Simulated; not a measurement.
An input:

```yaml
crystal:
  lattice:
    - [-2.0208580385, 2.0208580385, 2.0208580385]
    - [2.0208580385, -2.0208580385, 2.0208580385]
    - [2.0208580385, 2.0208580385, -2.0208580385]
  atoms:
    - { symbol: "Y", position: [0.0, 0.0, 0.0], spin: 1.0 }
hamiltonian:
  xc: r2scan
  pseudopotentials:
    kind: paw
    paw:
      "Y": "pseudopotentials/Y.paw"
basis:
  ecutwfc: 500
  fft_grid_basis: typed
kpoints:
  mp_grid: { grid: [11, 11, 11], shift: [0, 0, 0] }
magnetization:
  spin_polarized: true
scf:
  occupations: { method: fermi_dirac, width: 0.05 }
relax:
  max_steps: 60
  f_tol: 0.01
  cell: {}
```

and its output:

```
Engine: dft, x86_64-unknown-linux-gnu
Pseudopotentials: kind: paw
Pseudopotential: Y, paw, valence charge 11, recommended cutoff 500 eV (meta_gga) 
Functional definition: r2SCAN
  parameter k0 = 0.174
  parameter k1 = 0.065
  parameter a1 = 4.9479
  exchange = r2scan_x(k0 = k0, k1 = k1, a1 = a1)
  correlation = r2scan_c
Crystal: 1 atoms, lattice volume = 33.012 Å³
Basis set: ecut = 500 eV, 887 PW (Γ), exchange–correlation on 108×108×108 points (64 copies of the dense FFT grid, shifted against one another)
Bands: 10, of which v1, the nominal top of the filled ones, is band 6 counted from 1 (5 counted from 0)
Symmetry: 48 space group operations
Space group: Im-3m (ITA 229), of the structure as read, at distance tolerance 3.2e-5 Å
Magnetic group: BNS 229.140 (UNI 1642), of the structure as read, at distance tolerance 3.2e-5 Å
k-points: 56 of 1331
Non-local potential: Y, projectors of the file, l = 0: 3, l = 1: 2, l = 2: 2, l = 3: 1
PAW form: soft (Blöchl's): semilocal exchange-correlation on the pseudo side does not see the compensation charge
PAW frozen core: Y, regenerated for the run's functional (the file was generated under x = pbe(κ = 0.804, μ = 0.2195149727645171), c = pbe(β = 0.06672455060314922))
PAW one-centre angular grid: Y, 590 points (default); XC on 160 Gauss nodes
Initial density: superposition of atomic densities (chi_scale 0.1, normalization cell)
Starting moments: Σ|m| = 1 μB on 1 of 1 site
Initial wavefunctions: pseudopotential atomic-orbital guess
Functional: x = r2scan, c = r2scan; τ floored in thin density (d = 2e-4 eV/Å³)
iter 1 solved again at ethr=1.19e-3 eV; its pass at ethr=3.10e-3 eV (dr2=1.31e-1 eV) is discarded
SCF iter   1: F=—  HF=-3859.445761 eV  |F-HF|=—  |Δ(HF+E_count)|=         —  Δρ=1.55e-2 (↑1.55e-2 ↓7.32e-3)  dr2=1.34e-1  dr2_τ=4.24e-3  dr2_m=2.36e-2  M=0.750 μB ∫|m|=0.750 μB  β_m=1.00  ethr=1.19e-3  ⟨swp⟩=2.0  Hψ=8893  notcnv=0
Mixer restart at iter 1: flushing history
spin=Collinear: Kerker preconditioning applied to the charge; magnetization (m = ρ↑ − ρ↓) channel mixes plain (no charge-response kernel on spin).
SCF iter   2: F=—  HF=-3859.659848 eV  |F-HF|=—  |Δ(HF+E_count)|=         —  Δρ=9.69e-3 (↑9.69e-3 ↓6.67e-3)  dr2=1.14e-1  dr2_τ=3.26e-4  dr2_m=3.17e-3  M=0.604 μB ∫|m|=0.604 μB  β_m=1.00  ethr=1.19e-3  ⟨swp⟩=2.5  Hψ=1900  notcnv=0
...
SCF iter   4: F=—  HF=-3859.619984 eV  |F-HF|=—  |Δ(HF+E_count)|=   1.93e-8  Δρ=6.19e-7 (↑5.77e-7 ↓6.19e-7)  dr2=9.05e-11  dr2_τ=2.19e-11  dr2_m=4.67e-12  M=0.476 μB ∫|m|=0.476 μB  β_m=1.00  ethr=5.50e-11  ⟨swp⟩=2.9  Hψ=1751  notcnv=0  κ⁻¹=2.5e-3(r=3)
SCF iter   5: F=—  HF=-3859.619984 eV  |F-HF|=—  |Δ(HF+E_count)|=  2.13e-10  Δρ=2.03e-7 (↑2.03e-7 ↓1.89e-7)  dr2=2.20e-11  dr2_τ=2.15e-12  dr2_m=4.17e-13  M=0.476 μB ∫|m|=0.476 μB  β_m=1.00  ethr=1.00e-12  ⟨swp⟩=2.7  Hψ=1754  notcnv=0  κ⁻¹=2.5e-4(r=4)
SCF iter   6: F=-3859.619984 eV  HF=-3859.619984 eV  |F-HF|=4.55e-12  |Δ(HF+E_count)|=  2.18e-11  Δρ=8.32e-8 (↑8.32e-8 ↓8.13e-8)  dr2=1.59e-12  dr2_τ=2.79e-13  dr2_m=5.10e-13  M=0.476 μB ∫|m|=0.476 μB  ethr=1.00e-12  ⟨swp⟩=3.1  Hψ=4230  notcnv=0
SCF 4 converged in 6 iterations: F = -3859.619984 eV  dr2 = 1.59e-12
relax step   4: F+E_penalty+E_count = -3859.61998421 eV  Δ(F+E_penalty+E_count) = -1.067e-4 eV  max|allowed force component| = 0.000e0 eV/Å  Δτ_max = 0.0000 Å  P = +0.004 GPa  Ω = 33.755 Å³  stress off target by 3.69e-3 GPa  SCF on the basis re-selected at this cell (its energy is not comparable with the rows above)  (6 SCF iters)
basis re-selected at this cell: Δ(F+E_penalty+E_count) = -1.067e-4 eV, ΔP = +0.002 GPa vs the last step (what re-selecting the basis moved, of the pressure what is left beyond the Pulay correction that the steps carried, after the strain that the cell walked since its last selection, with what the two solves' SCF thresholds leave and, on support functions, any second-order correction that the steps lacked; it is no measure of the basis error at this ecutwfc). This SCF's stress stands 3.69e-3 GPa from its target on what of the cell is left free (relax.cell.stress_tol is 5.00e-2 GPa) and its largest allowed force component is 0.00e0 eV/Å (relax.f_tol is 1.00e-2 eV/Å): within both
SCF converged after 6 iterations
Stability not checked: this state was not tested for a lower state beside it, because the mixer in use, unlike msr1, does not test its closes by its own steps (another_mixer; see scf.mixing.algorithm and scf.lower_state_search)
Magnetization: 0.4757 μB (5.7378 up, 5.2622 down)
Absolute magnetization: 0.4757 μB (∫|ρ↑−ρ↓|, with the PAW one-centre terms)
Spin contamination: 0.0005 ħ² per cell (⟨S²⟩ above its minimum at these occupations)
Per-site moments (μB) at R_I (Å): [(0.2503501645251279, 1.4546029617263612)]
Free energy (F): -3859.619984 eV
Harris-Foulkes:  -3859.619984 eV  (|F-HF|=4.55e-12)
Internal energy: -3859.605095 eV  (E = F + TS)
E sigma→0 (E₀):  -3859.612540 eV
Entropy (-TS):   -0.014889 eV (-14.889 meV/atom)
Fermi energy:    9.215949 eV
--- Per-component energies (eV) ---
  E_band       = -134.274280
  E_kinetic    = 303.448725
  E_local      = -621.283149  (includes V_loc(G=0)·N_el)
  E_nonlocal   = 49.714589
  E_hartree    = 196.091840
  E_xc         = -167.188962
  E_vxc        = -220.847372  (∫ρ·V_xc dr)
  E_paw        = -2841.611226  (= ΣΔE_a)
  E_vpaw       = -49.552777  (= ΣTr[D̂ρ^β])
  E_aug_tail   = 0.000003  (compensation charges beyond the density's cutoff)
  E_vtau       = 12.062016  (kinetic-family band-sum trace: ∫τ·v_τ [+ j·A + Jᵃ·Aᵃ] dr)
  E_ewald      = -778.622962
  E_core_change = -0.153953  (= ΣΔE_core)
  E_smearing   = -0.014889  (= −TS)
  E_closure    = 0.000000  (closes the sum)
  Σ components = -3859.619984   (vs F -3859.619984, Δ=0.00e0)
--- Forces (eV/Å), atoms counted from 1 ---
  atom   1  Y     -0.00000000    -0.00000000     0.00000000
  max |Σ_I F_I| component: 6.16e-32 eV/Å
--- Stress (GPa, compression-positive) ---
        0.003690       0.000000       0.000000
        0.000000       0.003690       0.000000
       -0.000000       0.000000       0.003690
  P = ⅓ Tr σ = 0.0037 GPa (0.037 kbar)
--- Relaxed structure (3 steps of the walk, 3 accepted, 1 SCFs on fresh bases) ---
  F+E_penalty+E_count = -3859.61998421 eV   max|allowed force component| = 0.000e0 eV/Å   (the final SCF, on the basis selected at the relaxed cell)
  cell:  # Å, volume = 33.7551 Å³
    - [-2.0359161491314945, 2.0359161491314945, 2.0359161491314945]
    - [2.0359161491314945, -2.0359161491314945, 2.0359161491314945]
    - [2.0359161491314945, 2.0359161491314945, -2.0359161491314945]
  atoms:
    - { symbol: Y, position: [0.0, 0.0, 0.0] }
```

A run of the r2SCAN relaxation behind this needed 11 s (wall time) on 2 threads of Arm Neoverse V2, with a peak memory of 0.4 GiB. Launch command: `dft run input.yaml --threads 2 --pin off --max-ram 6144MiB --backend cpu --events-out ev --progress --plain --runs-dir out`. The host was shared with other jobs. The program was a development build.
